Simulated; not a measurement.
input.yaml

```yaml
crystal:
  lattice:
    - [-2.3719792723, 2.3719792723, 2.3719792723]
    - [2.3719792723, -2.3719792723, 2.3719792723]
    - [2.3719792723, 2.3719792723, -2.3719792723]
  atoms:
    - { symbol: Sr, position: [0.0, 0.0, 0.0] }
hamiltonian:
  xc: pbesol
  pseudopotentials:
    kind: paw
    paw:
      Sr: "pseudopotentials/Sr.paw"
basis:
  ecutwfc: 420
  fft_grid_basis: typed
kpoints:
  mp_grid: { grid: [11, 11, 11], shift: [0, 0, 0] }
magnetization:
  spin_polarized: false
scf:
  occupations: { method: fermi_dirac, width: 0.1 }
  lower_state_search: "off"
output:
  stress: true
```

Output

```
Warning: the record states the generating functional pbe (its physics header spells it `PBE`), which answers neither for hamiltonian.xc's functional nor for the pbesol family's — results may be inconsistent (PPs are generated against a specific XC)
Engine: dft, aarch64-unknown-linux-gnu
Pseudopotentials: kind: paw
Pseudopotential: Sr, paw, valence charge 10, recommended cutoff 420 eV (normal) 
Functional definition: PBEsol
  exchange = pbesol_x
  correlation = pbesol_c
Crystal: 1 atoms, lattice volume = 53.382 Å³
Basis set: ecut = 420 eV, 1055 PW (Γ)
Bands: 9, of which v1, the nominal top of the filled ones, is band 5 counted from 1 (4 counted from 0)
Symmetry: 48 space group operations
Space group: Im-3m (ITA 229), of the structure as read, at distance tolerance 3.8e-5 Å
k-points: 56 of 1331
Non-local potential: Sr, projectors of the file, l = 0: 3, l = 1: 2, l = 2: 2
PAW form: soft (Blöchl's): semilocal exchange-correlation on the pseudo side does not see the compensation charge
PAW frozen core: Sr, regenerated for the run's functional, and the local potential with it (the file was generated under x = pbe(κ = 0.804, μ = 0.2195149727645171), c = pbe(β = 0.06672455060314922))
PAW one-centre angular grid: Sr, 110 points (default); XC on 64 Gauss nodes
Initial density: superposition of atomic densities (neutral atoms: chi_scale 0, normalization atom), corrected by the library's trained network
Initial wavefunctions: pseudopotential atomic-orbital guess
Functional: x = pbesol(κ = 0.804, μ = 0.12345679012345678), c = pbesol(β = 0.046)
SCF iter   1: F=—  HF=-3492.226078 eV  |F-HF|=—  |Δ(HF+E_count)|=         —  Δρ=1.34e-3  dr2=5.75e-4  ethr=1.77e-3  ⟨swp⟩=6.6  Hψ=4367  notcnv=0
SCF iter   2: F=—  HF=-3492.226611 eV  |F-HF|=—  |Δ(HF+E_count)|=   5.33e-4  Δρ=6.16e-4  dr2=1.50e-4  ethr=5.75e-6  ⟨swp⟩=2.8  Hψ=1352  notcnv=0
SCF iter   3: F=—  HF=-3492.226639 eV  |F-HF|=—  |Δ(HF+E_count)|=   2.85e-5  Δρ=1.38e-4  dr2=9.83e-6  ethr=1.50e-6  ⟨swp⟩=2.7  Hψ=737  notcnv=0
SCF iter   4: F=—  HF=-3492.226638 eV  |F-HF|=—  |Δ(HF+E_count)|=   1.56e-6  Δρ=3.14e-5  dr2=5.42e-7  ethr=9.83e-8  ⟨swp⟩=2.9  Hψ=798  notcnv=0
iter 5 did not close the SCF: its close was put off for the readings that it lacked (scf_convergence_deferred on its scf_iter line)
SCF iter   5: F=-3492.226638 eV  HF=-3492.226638 eV  |F-HF|=7.59e-9  |Δ(HF+E_count)|=   5.40e-9  Δρ=8.78e-6  dr2=2.92e-8  ethr=5.42e-9  ⟨swp⟩=1.0  Hψ=508  notcnv=0
SCF iter   6: F=-3492.226638 eV  HF=-3492.226638 eV  |F-HF|=2.66e-10  |Δ(HF+E_count)|=   9.99e-9  Δρ=9.43e-7  dr2=4.08e-10  ethr=2.92e-10  ⟨swp⟩=3.0  Hψ=1922  notcnv=0
SCF 1 converged in 6 iterations: F = -3492.226638 eV  dr2 = 4.08e-10
SCF converged after 6 iterations
Free energy (F): -3492.226638 eV
Harris-Foulkes:  -3492.226638 eV  (|F-HF|=2.66e-10)
Internal energy: -3492.183688 eV  (E = F + TS)
E sigma→0 (E₀):  -3492.205163 eV
Entropy (-TS):   -0.042950 eV (-42.950 meV/atom)
Fermi energy:    5.167548 eV
--- Per-component energies (eV) ---
  E_band       = -134.140007
  E_kinetic    = 241.592708
  E_local      = -763.896752  (includes V_loc(G=0)·N_el)
  E_nonlocal   = 204.233370
  E_hartree    = 192.132570
  E_xc         = -169.492852
  E_vxc        = -158.629734  (∫ρ·V_xc dr)
  E_paw        = -2644.566995  (= ΣΔE_a)
  E_vpaw       = -41.704753  (= ΣTr[D̂ρ^β])
  E_aug_tail   = -0.000001  (compensation charges beyond the density's cutoff)
  E_ewald      = -552.320082
  E_core_change = 0.134347  (= ΣΔE_core)
  E_smearing   = -0.042950  (= −TS)
  E_closure    = -0.000000  (closes the sum)
  Σ components = -3492.226638   (vs F -3492.226638, Δ=0.00e0)
--- Stress (GPa, compression-positive) ---
       -0.434694      -0.000000      -0.000000
       -0.000000      -0.434694      -0.000000
       -0.000000       0.000000      -0.434694
  P = ⅓ Tr σ = -0.4347 GPa (-4.347 kbar)
```

Command:

```sh
dft run input.yaml --threads 2 --pin off --max-ram 5120MiB --backend cpu --events-out ev --progress --plain --runs-dir out
```

On 2 threads of Arm Neoverse V1 (shared host) this took about 0.93 s of wall time and 1.7 s of CPU time.
